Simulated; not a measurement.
# SrMn2As2 (P-3m1): equation of state

The task here is to estimate one member of a computed series from the others.

Method: DFT PBE, scalar-relativistic, plane waves, PAW.

Spin polarisation is switched off on purpose; where the compound carries moments, volume, stiffness and gap are then not the real material's.

## The starting structure

Symmetry: P-3m1, No. 164, trigonal system. The conventional cell has a = 3.885 Å, b = 3.885 Å, c = 7.443 Å, α = 90.00°, β = 90.00°, γ = 120.00°. Sr (site symmetry -3m) is surrounded by 6 As at 3.07 Å. Around Mn (site symmetry 3m) lie 4 As at 2.27 to 2.45 Å and 3 Mn at 2.58 Å. As (site symmetry 3m) is surrounded by 4 Mn at 2.27 to 2.45 Å and 3 Sr at 3.07 Å.

Coordinates:

```cif
data_structure
_symmetry_space_group_name_H-M 'P 1'
_symmetry_Int_Tables_number 1
_cell_length_a 3.8850
_cell_length_b 3.8850
_cell_length_c 7.4432
_cell_angle_alpha 90.000
_cell_angle_beta 90.000
_cell_angle_gamma 120.000
_cell_volume 97.29
loop_
_atom_site_label
_atom_site_type_symbol
_atom_site_fract_x
_atom_site_fract_y
_atom_site_fract_z
_atom_site_occupancy
Sr1 Sr 0.00000 0.00000 0.00000 1
Mn1 Mn 0.33333 0.66667 0.58632 1
Mn2 Mn 0.66667 0.33333 0.41368 1
As1 As 0.33333 0.66667 0.28194 1
As2 As 0.66667 0.33333 0.71806 1
```

This cell comes from an earlier session at PBE: 19.458 Å³/atom at 0.00 GPa, on a 12×12×6 mesh.

Volume factors to run: 0.980, 1.020, 0.960, 1.040.

Set-up of the first run:

Contents of input.yaml:

```yaml
crystal:
  lattice:
    - [3.8589330804, 0.0, 0.0]
    - [-1.9294665402, 3.3419340792, 0.0]
    - [0.0, 0.0, 7.3932066832]
  atoms:
    - { symbol: Sr, position: [0.0, 0.0, 0.0] }
    - { symbol: Mn, position: [0.3333333333, 0.6666666667, 0.5863165405] }
    - { symbol: Mn, position: [0.6666666667, 0.3333333333, 0.4136834595] }
    - { symbol: As, position: [0.3333333333, 0.6666666667, 0.2819351855] }
    - { symbol: As, position: [0.6666666667, 0.3333333333, 0.7180648145] }
basis:
  ecutwfc: 420
  ecutrho_ratio: 4
kpoints:
  mp_grid: { grid: [12, 12, 6] }
hamiltonian:
  xc: pbe
scf:
  occupations: { method: gaussian, width: 0.05 }
output:
  forces: true
  stress: true
  eigenvalues: true
relax:
  f_tol: 0.01
  max_steps: 40
  cell: { stress_tol: 0.1, fix: [volume] }
```

Command:

```
$ dft run input.yaml --threads 2 --pin off --max-ram 5120MiB --backend cpu --events-out ev --progress --plain --runs-dir out
```

Among the steps run: Volume × 0.980; At 1.020 of the relaxed volume; Scaling the volume by 0.960; Scaling the volume by 1.040.

One table of the session follows, with a row left open; its other results are not shown here.

It belongs to the step «Energy and pressure against volume». 

| volume (Å³/atom) | energy (meV/atom) | pressure (GPa) |
| --- | --- | --- |
| 18.680 | 8.66 | 3.74 |
| 19.069 | ? | ? |
| 19.458 | 0.00 | 0.00 |
| 19.847 | 2.01 | -1.62 |
| 20.236 | 7.74 | -3.04 |

**Question.** Estimate the row for volume (Å³/atom) = 19.069.

Worked estimate for «energy (meV/atom)». A straight line through the neighbours (18.680, 8.66) and (19.458, 0.00) gives 8.66 + (0.00 − 8.66) × (19.069 − 18.680) / (19.458 − 18.680) = 4.33; a parabola fitted to 3 rows on both sides gives 2.22.

The run gave: energy (meV/atom): 2.02; pressure (GPa): 1.75. In «energy (meV/atom)» the line misses by +2.31 and the parabola by +0.20.

Cost: 5 of the runs behind this (inputs of 5 atoms) needed 24 to 44 s of wall time each (median 33 s), on 2 threads of Intel Xeon 6975P-C (Granite Rapids). The hosts were shared, so the times are rough. The program was a development build.
